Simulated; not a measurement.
The calculation used DFT PBE, scalar-relativistic, plane waves, PAW. Settings: cutoff 420 eV, Γ-centred meshes spaced at most about 0.3 Å⁻¹, and about 0.25 Å⁻¹ or finer for metals (2π included), Gaussian smearing. No spin polarisation.

All energies are static (0 K, no zero-point motion).

Question: Order these relaxed structures of Sr₂SnO₃ by energy, lowest first, with the energy over the lowest of them.
A.

```
Sr Sn O
1.0
     4.79018    0.00000    0.00000
     0.00000    4.79018    0.00000
     0.00000    0.00000    5.10241
Sr Sn O
2 1 3
Direct
  0.50000 0.00000 0.46020
  0.00000 0.50000 0.46020
  0.50000 0.50000 0.93023
  0.50000 0.00000 0.97853
  0.00000 0.50000 0.97853
  0.00000 0.00000 0.47539
```

B.

```
Sr Sn O
1.0
     4.57578    0.00000    0.00000
     0.00000    4.57578    0.00000
     0.00000    0.00000    8.38920
Sr Sn O
2 1 3
Cartesian
  2.2879 2.2879 6.2887
  2.2879 2.2879 2.1005
  0.0000 0.0000 0.0000
  0.0000 2.2879 0.0000
  2.2879 0.0000 0.0000
  2.2879 2.2879 0.0000
```

C.

```
Sr Sn O
1.0
     6.48189    0.00000    0.00000
    -3.24094    5.61348    0.00000
     0.00000    0.00000    3.27750
Sr Sn O
2 1 3
Direct
  0.33333 0.66667 0.50000
  0.66667 0.33333 0.50000
  0.00000 0.00000 0.50000
  0.00000 0.50000 0.00000
  0.50000 0.00000 0.00000
  0.50000 0.50000 0.00000
```

Answer: C (0 meV/atom), A (68 meV/atom), B (736 meV/atom). Forms: C P6/mmm; A P4mm; B P4/mmm. Counting O atoms around Sn and Sr (those within 1.25 times the shortest such distance or 1.15 times the sum of covalent radii; the shortest distance is added where it is long for a bond): C has Sr 6, Sn 12 from 3.6 Å; A has Sr 4, Sn 4; B has Sr 1, Sn 4. All come from invented guesses.

Cells relaxed within their symmetry can be saddle points. Some candidate types were left out of the draw beforehand, so a known form may be missing.
